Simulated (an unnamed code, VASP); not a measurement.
## Two plane-wave programs on Cr

Contents of INCAR:

```
PREC = Accurate
ENCUT = 520
EDIFF = 1E-6
ISMEAR = -1
SIGMA = 0.1
LREAL = False
LASPH = True
NELM = 80
ALGO = Normal
ISIF = 2
LWAVE = False
LCHARG = True
GGA = RP
LELF = True
LVHAR = True
NBANDS = 25
```

Contents of KPOINTS:

```
regular mesh
0
Gamma
  10 10 15
```

Contents of POSCAR:

```
Cr
1.0
    4.3181740010      0.0000000000      0.0000000000
   -2.1590870005      3.7396483828      0.0000000000
    0.0000000000      0.0000000000      2.3397644373
Cr
3
Direct
    1.0000000000      0.0000000000      0.0000000000
    0.3333333333      0.6666666667      0.5000000000
    0.6666666667      0.3333333333      0.5000000000
```

Input for the unnamed code:

```yaml
crystal:
  lattice:
    - [4.318174001, 0.0, 0.0]
    - [-2.1590870005, 3.7396483828, 0.0]
    - [0.0, 0.0, 2.3397644373]
  atoms:
    - { symbol: Cr, position: [1.0, 0.0, 0.0] }
    - { symbol: Cr, position: [0.3333333333, 0.6666666667, 0.5] }
    - { symbol: Cr, position: [0.6666666667, 0.3333333333, 0.5] }
hamiltonian:
  xc: rpbe
  pseudopotentials:
    kind: paw
    paw:
      Cr: "pseudopotentials/Cr.paw"
basis:
  ecutwfc: 420
  fft_grid_basis: typed
kpoints:
  mp_grid: { grid: [10, 10, 15], shift: [0, 0, 0] }
magnetization:
  spin_polarized: false
scf:
  occupations: { method: fermi_dirac, width: 0.1 }
  lower_state_search: "off"
output:
  stress: true
```

Alike in both runs: task single point; functional RPBE; k mesh 10 × 10 × 15; occupations fermi-dirac, width 0.1 eV; no spin polarisation.

|  | VASP | unnamed code |
| --- | --- | --- |
| version | VASP 6.6.1 | unnamed code |
| potentials or method | VASP PAW PBE potentials, release 64 (Cr_pv) | plane waves (420 eV) with PAW, scalar-relativistic |
| plane-wave cutoff (eV) | 520 | 420 |
| valence electrons in the cell | 36 | 42 |

|  | VASP | unnamed code | unnamed code less VASP |
| --- | --- | --- | --- |
| pressure (GPa) | -8.2 | -7.9 | +0.30 |

The two sets of potentials don't hold the same shells in valence.

Caveats: the PAW data sets were made with another functional, which shifts forces and pressure a little (VASP); the run has no spin polarisation. Spin polarisation is off, so any magnetic state and its effect on volume and gap are missing.

How long it took:

|  | unnamed code | VASP |
| --- | --- | --- |
| wall time | 1.4 s | not given |
| run on | 2 threads | 1 core |
| processor | Intel Xeon 6975P-C (Granite Rapids) | Intel Xeon 6975P-C (Granite Rapids) |
| launch command | not recorded | `mpirun -np 1 vasp_std > vasp.out` |

Each run was timed once on a shared host, so it is rough. A run may also have computed things that aren't shown. The unnamed code was a development build. These times show the scale of the cost.
